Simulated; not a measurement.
Input and command of a plane-wave DFT calculation:

```yaml
crystal:
  lattice:
    - [3.6977699053, 0.0, 0.0]
    - [0.0, 3.6977699053, 0.0]
    - [0.0, 0.0, 4.6343656997]
  atoms:
    - { symbol: Ir, position: [0.0, 0.5, 0.5] }
    - { symbol: Ir, position: [0.5, 0.0, 0.5] }
    - { symbol: Pb, position: [0.0, 0.0, 0.0] }
basis:
  ecutwfc: 420
kpoints:
  mp_grid: { grid: [12, 12, 10] }
hamiltonian:
  xc: pbe
scf:
  occupations: { method: gaussian, width: 0.1 }
output:
  forces: true
  stress: true
  eigenvalues: true
relax:
  adjacent_minimum: "off"
  f_tol: 0.01
  max_steps: 80
  cell: { stress_tol: 0.05 }
```

```bash
dft run input.yaml --threads 1 --pin off --max-ram 2560MiB --backend cpu --events-out ev --progress --plain --runs-dir out
```

Processor: AMD EPYC 9R45 96-Core Processor (Zen 5), 1 thread, on a host shared with other jobs.

Task: Estimate time, memory and problem size.

Result: About 29 s on 1 thread of AMD EPYC 9R45 96-Core Processor (Zen 5), on a shared host, peak memory 0.55 GiB. It solves 29 bands at 168 k points (the mesh reduced by the symmetry that the task leaves, which can be less than the crystal's) with about 1231 plane waves (on the last cell), in 30 SCF iterations over 6 ionic steps.
